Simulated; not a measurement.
**57Fe Mössbauer parameters in FeBiO₃ under strain**

Cell: a refined structure from the COD, relaxed with PBE at fixed cell and then changed (z compressed by 2 %, ions relaxed).

```
CELL_PARAMETERS angstrom
5.57690 0.00000 0.00000
-2.78835 4.82991 0.00000
-0.00005 -3.21919 4.52513
ATOMIC_POSITIONS crystal
Fe 0.68942 0.81834 0.78982
Fe 0.18943 0.81834 0.28982
Bi 0.91817 0.27581 0.47604
Bi 0.41815 0.27581 0.97604
O 0.97660 0.79248 0.59990
O 0.52541 0.94147 0.59986
O 0.47656 0.94147 0.09986
O 0.37638 0.34130 0.59985
O 0.02541 0.34129 0.09986
O 0.87638 0.79247 0.09990
```

Atom numbers follow the list; atoms alike are taken as one site, whose name carries the number of the first.

Level of theory: DFT, PBE, plane waves and PAW, scalar-relativistic, collinear spin, 420 eV cutoff, Γ-centred 7×8×7 k-points, Fermi–Dirac smearing 0.02 eV. Start moments as typed (μB): 5 on each Fe, none on the rest. The program fits them to the shells of the files, so those used differ somewhat.

Isomer shifts (against α-Fe) follow from the electron density at the nucleus, δ = α(ρ − ρ₀), with α = -0.366 mm s⁻¹ a₀³ and ρ₀ = 14904.00 a₀⁻³ from a line fitted to 10 measured compounds at this level of theory (rms miss 0.11 mm/s). ΔE_Q = ½eQV_zz(1 + η²/3)^½ with Q = 0.160 b for the 14.4 keV state. B_c is the Fermi-contact field along the atom's own moment; orbital and dipolar fields are not included.

(1) What would the 57Fe spectrum's parameters be?

Answers

(1) 

```json
{"site": "Fe", "atoms": "1, 2", "first shell": "6 O at 1.94–2.12 Å", "ρ − ρ₀ (a₀⁻³)": "-1.52", "δ (mm/s)": "0.56", "ΔE_Q (mm/s)": "0.46", "η": "0.00", "|m| (μB)": "3.44", "B_c (T)": "-33.7"}
```



The moments were started parallel, and the run ended with some of them reversed. With these PAW files V_zz is typically within 2 to 3 % of all-electron values, but misses above 10 % occur on Fe. The magnetic order is the one that the run reached from its start moments, not necessarily the measured one. Semilocal functionals underestimate the core's spin polarisation, so contact fields of ionic iron come out too small in magnitude.

Cost: the run behind this (10 atoms in its input) needed 2.5 min (wall time) on 4 threads of AMD EPYC 9R45 (Zen 5), with a peak memory of 3.1 GiB. Command: `dft run input.yaml --threads 4 --pin off --max-ram 8192MiB --backend cpu --events-out ev --progress --plain --runs-dir out`. The host was shared with other jobs. The program was a development build.
